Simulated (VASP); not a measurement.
# LaSi: single point with PBEsol

The system is LaSi.

```
La Si
1.0
     3.63475    0.00000    0.00000
     0.00000    3.63475    0.00000
     0.00000    0.00000    3.63475
La Si
1 1
Direct
  0.00000 0.00000 0.00000
  0.50000 0.50000 0.50000
```

The cell comes from a database or a generator and needn't be the stable form of this composition.

* Program: VASP 6.6.1
* Task: single point
* Functional: PBEsol
* Potentials or basis: VASP PAW PBE potentials, release 64 (La, Si)
* Cutoff: 520 eV
* k mesh: 8 × 8 × 8
* Occupations: gaussian, width 0.05 eV
* Spin: no spin polarisation

* Pressure: 1.4 GPa
* Band gap on the k mesh: none (metal or under the smearing width)

Levels at points of the mesh, in eV from the Fermi level:
| k point | band 4 | band 5 | band 6 | band 7 | band 8 | band 9 | band 10 | band 11 | band 12 | band 13 |
| --- | --- | --- | --- | --- | --- | --- | --- | --- | --- | --- |
| (0.00, 0.00, 0.00) | -15.91 | -8.71 | -1.29 | -1.29 | 0.95 | 0.95 | 0.95 | 2.27 | 2.27 | 2.27 |
| (0.50, 0.00, 0.00) | -15.78 | -6.42 | -4.06 | -0.42 | -0.42 | -0.12 | 1.43 | 2.13 | 2.26 | 2.26 |
| (0.50, 0.50, 0.00) | -15.67 | -7.40 | -1.32 | -1.32 | -0.37 | 1.04 | 1.90 | 1.90 | 2.23 | 2.23 |
| (0.50, 0.50, 0.50) | -16.64 | -5.53 | -3.87 | -3.87 | -3.87 | 2.32 | 2.32 | 2.32 | 2.66 | 2.66 |

Wall time 11 s on 1 thread of Intel(R) Xeon(R) 6975P-C (Granite Rapids), with other jobs on the host, peak memory 0.18 GiB.

Caveat: the PAW data sets were made with another functional, which shifts forces and pressure a little. The run has no spin-orbit coupling, so splittings on La are missing.
